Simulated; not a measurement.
input.yaml

```yaml
crystal:
  lattice:
    - [-2.3786124434, 1.9479854945, 1.7397809185]
    - [1.9479854945, -2.3786124434, 1.7397809185]
    - [4.2649716545, 4.2649716545, -2.5284749641]
  atoms:
    - { symbol: Lu, position: [0.9583721759, 0.0416278241, 0.0] }
    - { symbol: Lu, position: [0.7916278241, 0.2083721759, 0.5] }
hamiltonian:
  xc: pbesol
  pseudopotentials:
    kind: paw
    paw:
      Lu: "pseudopotentials/Lu.paw"
basis:
  ecutwfc: 420
  fft_grid_basis: typed
kpoints:
  mp_grid: { grid: [14, 14, 7], shift: [0, 0, 0] }
magnetization:
  spin_polarized: false
scf:
  occupations: { method: fermi_dirac, width: 0.1 }
  lower_state_search: "off"
output:
  stress: true
  write_density: true
  write_potential: true
  elf: true
  volumetric_format: npy
```

and its output:

```
Warning: the record states the generating functional pbe (its physics header spells it `PBE`), which answers neither for hamiltonian.xc's functional nor for the pbesol family's — results may be inconsistent (PPs are generated against a specific XC)
band count auto-derived: 31 (N_el = 50.0; filled up to band 25; 30 by the electrons, moments and atoms)
Engine: dft, x86_64-unknown-linux-gnu
Pseudopotentials: kind: paw
Pseudopotential: Lu, paw, valence charge 25, recommended cutoff 420 eV (normal) 
Functional definition: PBEsol
  exchange = pbesol_x
  correlation = pbesol_c
Crystal: 2 atoms, lattice volume = 59.497 Å³
Basis set: ecut = 420 eV, 1141 PW (Γ)
Bands: 31, of which v1, the nominal top of the filled ones, is band 25 counted from 1 (24 counted from 0)
Symmetry: 4 space group operations
Space group: C2/c (ITA 15), of the structure as read, at distance tolerance 3.9e-5 Å
k-points: 372 of 1372
Non-local potential: Lu, projectors of the file, l = 0: 3, l = 1: 2, l = 2: 2, l = 3: 3
PAW form: soft (Blöchl's): semilocal exchange-correlation on the pseudo side does not see the compensation charge
PAW frozen core: Lu, regenerated for the run's functional, and the local potential with it (the file was generated under x = pbe(κ = 0.804, μ = 0.2195149727645171), c = pbe(β = 0.06672455060314922))
PAW one-centre angular grid: Lu, 590 points (default); XC on 64 Gauss nodes
Initial density: superposition of atomic densities (neutral atoms: chi_scale 0, normalization atom), corrected by the library's trained network
Initial wavefunctions: pseudopotential atomic-orbital guess
Functional: x = pbesol(κ = 0.804, μ = 0.12345679012345678), c = pbesol(β = 0.046)
SCF iter   1: F=—  HF=-29222.979281 eV  |F-HF|=—  |Δ(HF+E_count)|=         —  Δρ=1.87e-3  dr2=1.20e-3  ethr=1.77e-3  ⟨swp⟩=5.1  Hψ=49014  notcnv=0
SCF iter   2: F=—  HF=-29222.973608 eV  |F-HF|=—  |Δ(HF+E_count)|=   5.67e-3  Δρ=1.66e-3  dr2=1.29e-3  ethr=2.39e-6  ⟨swp⟩=3.5  Hψ=34478  notcnv=0
SCF iter   3: F=—  HF=-29222.972108 eV  |F-HF|=—  |Δ(HF+E_count)|=   1.50e-3  Δρ=8.79e-4  dr2=3.18e-4  ethr=2.39e-6  ⟨swp⟩=2.8  Hψ=26658  notcnv=0
SCF iter   4: F=—  HF=-29222.972037 eV  |F-HF|=—  |Δ(HF+E_count)|=   7.03e-5  Δρ=3.10e-4  dr2=3.76e-5  ethr=6.35e-7  ⟨swp⟩=2.2  Hψ=22654  notcnv=0
SCF iter   5: F=—  HF=-29222.972042 eV  |F-HF|=—  |Δ(HF+E_count)|=   4.26e-6  Δρ=6.36e-5  dr2=1.83e-6  ethr=7.52e-8  ⟨swp⟩=2.0  Hψ=20433  notcnv=0
SCF iter   6: F=—  HF=-29222.972042 eV  |F-HF|=—  |Δ(HF+E_count)|=   2.59e-7  Δρ=2.02e-5  dr2=1.68e-7  ethr=3.66e-9  ⟨swp⟩=3.6  Hψ=29108  notcnv=0
SCF iter   7: F=—  HF=-29222.972041 eV  |F-HF|=—  |Δ(HF+E_count)|=   5.29e-7  Δρ=8.48e-6  dr2=3.02e-8  ethr=2.00e-10  ⟨swp⟩=15.6  Hψ=139241  notcnv=0
SCF iter   8: F=—  HF=-29222.972041 eV  |F-HF|=—  |Δ(HF+E_count)|=   1.71e-7  Δρ=3.33e-6  dr2=2.88e-9  ethr=6.03e-11  ⟨swp⟩=12.2  Hψ=112250  notcnv=0
SCF iter   9: F=-29222.972041 eV  HF=-29222.972041 eV  |F-HF|=2.72e-8  |Δ(HF+E_count)|=   3.60e-8  Δρ=1.16e-6  dr2=3.20e-10  ethr=5.76e-12  ⟨swp⟩=11.6  Hψ=104428  notcnv=0
SCF 1 converged in 9 iterations: F = -29222.972041 eV  dr2 = 3.20e-10
SCF converged after 9 iterations
Free energy (F): -29222.972041 eV
Harris-Foulkes:  -29222.972041 eV  (|F-HF|=2.72e-8)
Internal energy: -29222.862943 eV  (E = F + TS)
E sigma→0 (E₀):  -29222.917492 eV
Entropy (-TS):   -0.109098 eV (-54.549 meV/atom)
Fermi energy:    13.245566 eV
--- Per-component energies (eV) ---
  E_band       = -32.318873
  E_kinetic    = 834.801352
  E_local      = -13575.997477  (includes V_loc(G=0)·N_el)
  E_nonlocal   = 1165.312190
  E_hartree    = 5679.155782
  E_xc         = -431.037672
  E_vxc        = -512.432021  (∫ρ·V_xc dr)
  E_paw        = -14511.289406  (= ΣΔE_a)
  E_vpaw       = 697.687397  (= ΣTr[D̂ρ^β])
  E_aug_tail   = 0.000072  (compensation charges beyond the density's cutoff)
  E_ewald      = -8386.192119
  E_core_change = 2.384335  (= ΣΔE_core)
  E_smearing   = -0.109098  (= −TS)
  E_closure    = -0.000000  (closes the sum)
  Σ components = -29222.972041   (vs F -29222.972041, Δ=0.00e0)
--- Stress (GPa, compression-positive) ---
       -3.313030       0.062721       0.007692
        0.062721      -3.313030       0.007692
        0.007692       0.007692      -3.372403
  P = ⅓ Tr σ = -3.3328 GPa (-33.328 kbar)
--- Band table (eV; the first three rows and the last of 372) ---
  k-point 0: bands = ["-42.9319", "-42.8990", "-13.8750", "-13.4731", "-13.4730", "-13.3921", "-13.3921", "-13.3611", "7.2690", "8.2619", "8.2718", "8.2800", "8.2999", "8.3000", "8.3050", "8.3050", "8.3159", "8.3159", "8.3241", "8.3471", "8.3471", "8.3651", "8.3692", "10.8882", "13.8850", "15.3951", "15.3964", "15.8300", "16.1169", "16.1170", "16.6007"]
  k-point 1: bands = ["-42.9302", "-42.9007", "-13.8508", "-13.4691", "-13.4690", "-13.3962", "-13.3961", "-13.3879", "7.4181", "8.2581", "8.2768", "8.2787", "8.2902", "8.2902", "8.3090", "8.3090", "8.3181", "8.3181", "8.3232", "8.3517", "8.3517", "8.3653", "8.3690", "10.6925", "13.8508", "15.3060", "15.3072", "15.6730", "15.9802", "15.9803", "16.8601"]
  k-point 2: bands = ["-42.9257", "-42.9052", "-13.7824", "-13.4622", "-13.4579", "-13.4579", "-13.4074", "-13.4074", "7.8495", "8.2556", "8.2692", "8.2832", "8.2832", "8.2904", "8.2969", "8.2969", "8.3195", "8.3341", "8.3341", "8.3569", "8.3569", "8.3658", "8.3684", "10.1229", "13.9174", "15.2031", "15.2039", "15.2566", "15.6837", "15.6837", "17.4477"]
  k-point 371: bands = ["-42.9024", "-42.9000", "-13.8307", "-13.8073", "-13.5199", "-13.5087", "-13.4907", "-13.4755", "8.2744", "8.2817", "8.2920", "8.2937", "8.3015", "8.3021", "8.3183", "8.3218", "8.3224", "8.3272", "8.3435", "8.3439", "8.3450", "8.3450", "11.0553", "11.3183", "13.2863", "13.3040", "14.5738", "14.6800", "16.1481", "16.9526", "19.3403"]
```

Launched by

```sh
dft run input.yaml --threads 2 --pin off --max-ram 5120MiB --backend cpu --events-out ev --progress --plain --runs-dir out
```

On 2 threads of AMD EPYC 7R43 64-Core Processor (Zen 3) (shared host) this took about 37 s of wall time and 74 s of CPU time.
